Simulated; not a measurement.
**Polymorphs of BeCl₃**

All numbers below come from DFT PBE, scalar-relativistic, plane waves, PAW. Settings: cutoff 420 eV, Γ-centred meshes spaced at most about 0.3 Å⁻¹, and about 0.25 Å⁻¹ or finer for metals (2π included), Gaussian smearing. No spin polarisation.

Energies over the elements count from the elements' standard structures at the same level (Cl₂ as a molecule), with no fitted energy shifts.

These are static total energies at zero pressure. Only the structures computed here compete, so a lower one can exist. For metals, differences of a few meV/atom aren't resolved. In Pm-3m, Fm-3m an odd number of electrons in the primitive cell allows no gap without spin; a larger cell or a magnetic state could open one. A magnetic state wasn't ruled out in cells without spin, among them R-3c, P6_322, Pm-3m, Fm-3m.

Invented guesses were relaxed alike, and ends that match in structure were merged. ΔE counts from the first row. Coordination counts Cl atoms around Be (those within 1.25 times the shortest such distance or 1.15 times the sum of covalent radii; a plus sign parts nearer from farther groups; the shortest distance is added where it is long for a bond). The ends were matched against large subsets of the Crystallography Open Database and the Materials Project, so a missing match doesn't prove that a structure is unreported.

```
#        reached from          type and space group  atoms  Å³/atom       coordination  ΔE (meV/atom)  gap on mesh (eV)  in databases
1    AlF3 type (R-3c)          AlF3, R-3c (No. 167)      8     18.4               Be 6              0              0.00      no match
2  ReO3 type (P6_322)              P6_322 (No. 182)      8     18.2               Be 6              2              0.00      no match
3   ReO3 type (Pm-3m)         ReO3, Pm-3m (No. 221)      4     22.6               Be 6             20              0.00      no match
4  Mn3Si type (Fm-3m)  BiF3 (D0_3), Fm-3m (No. 225)      4     18.2  Be 8+6 from 2.9 Å           1050              0.00      no match
```

The first two are tied within the noise. The first: Space group R-3c (No. 167), trigonal, a = 5.736 Å, c = 15.462 Å. Be is surrounded by 6 Cl at 2.27 Å; Cl is surrounded by 2 Be at 2.27 Å. Its energy over the elements is −0.57 eV/atom. Whether it is stable depends on the other phases of the system, which aren't compared here. An observed structure of this formula, if there is one, may be missing.

```yaml
crystal:
  lattice:
    - [2.86799, 1.65583, 5.15391]
    - [-2.86799, 1.65583, 5.15391]
    - [0.00000, -3.31167, 5.15391]
  atoms:
    - { symbol: Be, position: [0.00000, 0.00000, 0.00000] }
    - { symbol: Be, position: [0.50000, 0.50000, 0.50000] }
    - { symbol: Cl, position: [0.59904, 0.90096, 0.25000] }
    - { symbol: Cl, position: [0.25000, 0.59904, 0.90096] }
    - { symbol: Cl, position: [0.90096, 0.25000, 0.59904] }
    - { symbol: Cl, position: [0.40096, 0.09904, 0.75000] }
    - { symbol: Cl, position: [0.75000, 0.40096, 0.09904] }
    - { symbol: Cl, position: [0.09904, 0.75000, 0.40096] }
```

The second: Space group P6_322 (No. 182), hexagonal, a = 5.785 Å, c = 5.023 Å. Be has 6 Cl at 2.28 Å; around Cl lie 2 Be at 2.28 Å. Counting Cl atoms around Be, the first and the second both have Be 6. Cells relaxed within their symmetry can be saddle points.
